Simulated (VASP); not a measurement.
# C₆₃N: excited state by fixed occupations

C₆₃N, defect, 64 atoms in the cell. PBE, excited states by fixed occupations; PAW potentials C, N (PBE set).

Electron moved: highest filled to lowest empty level of the spin whose levels lie closer, shared evenly among levels of one energy; Spin moment (muB): 1.

## Input

INCAR.step1:
```
PREC = Normal
ENCUT = 400
EDIFF = 1E-6
NELM = 200
ALGO = Normal
ISMEAR = 0
SIGMA = 0.01
LREAL = Auto
LASPH = T
LMAXMIX = 4
LORBIT = 11
LWAVE = T
LCHARG = F
GGA = PE
ISYM = 0
ISPIN = 2
MAGMOM = 0.0156 0.0156 0.0156 0.0156 0.0156 0.0156 0.0156 0.0156 0.0156 0.0156 0.0156 0.0156 0.0156 0.0156 0.0156 0.0156 0.0156 0.0156 0.0156 0.0156 0.0156 0.0156 0.0156 0.0156 0.0156 0.0156 0.0156 0.0156 0.0156 0.0156 0.0156 0.0156 0.0156 0.0156 0.0156 0.0156 0.0156 0.0156 0.0156 0.0156 0.0156 0.0156 0.0156 0.0156 0.0156 0.0156 0.0156 0.0156 0.0156 0.0156 0.0156 0.0156 0.0156 0.0156 0.0156 0.0156 0.0156 0.0156 0.0156 0.0156 0.0156 0.0156 0.0156 0.0156
NBANDS = 152
IBRION = 2
NSW = 80
EDIFFG = -0.01
NUPDOWN = 1
```

INCAR.step2, as INCAR.step1 but for:
```
- EDIFF = 1E-6
- NELM = 200
- ALGO = Normal
- ISMEAR = 0
- IBRION = 2
- NSW = 80
- EDIFFG = -0.01
- NUPDOWN = 1
+ EDIFF = 1E-5
+ NELM = 250
+ ALGO = Damped
+ ISMEAR = -2
+ ISTART = 1
+ TIME = 0.4
+ LDIAG = F
+ FERWE = 128*1 1*0 1*1 22*0
+ FERDO = 128*1 24*0
```

KPOINTS:
```
k-points
0
Gamma
  1 1 1
```

POSCAR.step1:
```
C63N
1.0
    7.1400000000      0.0000000000      0.0000000000
    0.0000000000      7.1400000000      0.0000000000
    0.0000000000      0.0000000000      7.1400000000
C N
63 1
Direct
    0.1265455400      0.1263844100      0.1248951700
    0.0008632800      0.2512420500      0.2524461400
    0.1266488800      0.3751984300      0.3751348100
    0.2502313900      0.0003116100      0.2493440300
    0.3760392700      0.1240823600      0.3739359000
    0.2504811700      0.2492399200     -0.0003201200
    0.3722309600      0.3760680100      0.1249975200
   -0.0001646700      0.0006241800      0.5002862500
    0.1240701300      0.1276847800      0.6244025200
    0.0013067300      0.2524508400      0.7491752500
    0.1251297600      0.3739107200      0.8764076700
    0.2495567600     -0.0014661700      0.7517636300
    0.3762304900      0.1238162900      0.8765851300
    0.2502647600      0.2536322300      0.5022958300
    0.3742616300      0.3746430800      0.6238307900
    0.0001809200      0.5000658400      0.0009862400
    0.1251179200      0.6230360800      0.1239176100
    0.0018920200      0.7515454200      0.2497855500
    0.1248197500      0.8747760800      0.3750313400
    0.2477576800      0.5011972500      0.2491213800
    0.3751971900      0.6216220300      0.3753136200
    0.2517894600      0.7470123000      0.0020314600
    0.3756320600      0.8740203000      0.1228804500
    0.0015550700      0.5003491900      0.5007932900
    0.1246371600      0.6239343800      0.6261642800
   -0.0012766700      0.7512055100      0.7477651800
    0.1237624000      0.8730577300      0.8767524300
    0.2476575400      0.4984756600      0.7508837200
    0.3753065600      0.6279340000      0.8774643300
    0.2508263300      0.7509235900      0.4975566200
    0.3738196400      0.8745603200      0.6247620600
    0.4981582400     -0.0012471000     -0.0011345200
    0.6264227100      0.1255698800      0.1245551600
    0.4996305100      0.2503898900      0.2490652000
    0.6246467800      0.3726935300      0.3758968100
    0.7512871300      0.0004848400      0.2506392700
    0.8754888100      0.1277341800      0.3752722100
    0.7482271100      0.2485945000      0.0009527800
    0.8764283400      0.3760318000      0.1261245600
    0.5002488300     -0.0019968700      0.4990477300
    0.6225712900      0.1244785700      0.6231692600
    0.5001265100      0.2497685400      0.7473822000
    0.6259791000      0.3760166600      0.8731288600
    0.7501888400      0.0009574200      0.7496037100
    0.8761433400      0.1252465300      0.8764344800
    0.7502415100      0.2497694200      0.5006779600
    0.8760437500      0.3753252300      0.6243849900
    0.4989258300      0.4994853300     -0.0007843000
    0.6252622700      0.6252141000      0.1248703800
    0.4999813300      0.7502155100      0.2520929600
    0.6266048500      0.8742054800      0.3755506200
    0.7495386800      0.4998501600      0.2496521200
    0.8741380500      0.6231448300      0.3716592400
    0.7502497000      0.7515741800     -0.0012437600
    0.8756607600      0.8744563800      0.1253542400
    0.4988882100      0.4996638800      0.4998267300
    0.6217647400      0.6252662600      0.6247889900
    0.4966230900      0.7508511300      0.7499277900
    0.6252488100      0.8754602000      0.8744089000
    0.7485172200      0.4993689300      0.7493926400
    0.8779726500      0.6274636800      0.8743090100
    0.7494086900      0.7504043700      0.5007323600
    0.8740297900      0.8736109600      0.6275853600
    0.0013966400     -0.0021401800     -0.0024280700
```

Commands (each step's output is kept before the next begins):
```
cat potpaw_PBE.64/C/POTCAR potpaw_PBE.64/N/POTCAR > POTCAR
cp INCAR.step1 INCAR
cp POSCAR.step1 POSCAR
mpirun -np 4 vasp_gam > vasp.out
cp CONTCAR POSCAR
cp INCAR.step2 INCAR
mpirun -np 4 vasp_gam > vasp.out
```

## Result

- Vertical excitation (eV): 2.28

Limits: The levels moved can belong to the host crystal rather than to the defect; other total spins weren't compared; the defect repeats every 7.1 Å, so neighbours still act on it.

VASP 6.6.1 took 1041 s on 4 cores (Intel Xeon Platinum 8488C (Sapphire Rapids)), a shared host.
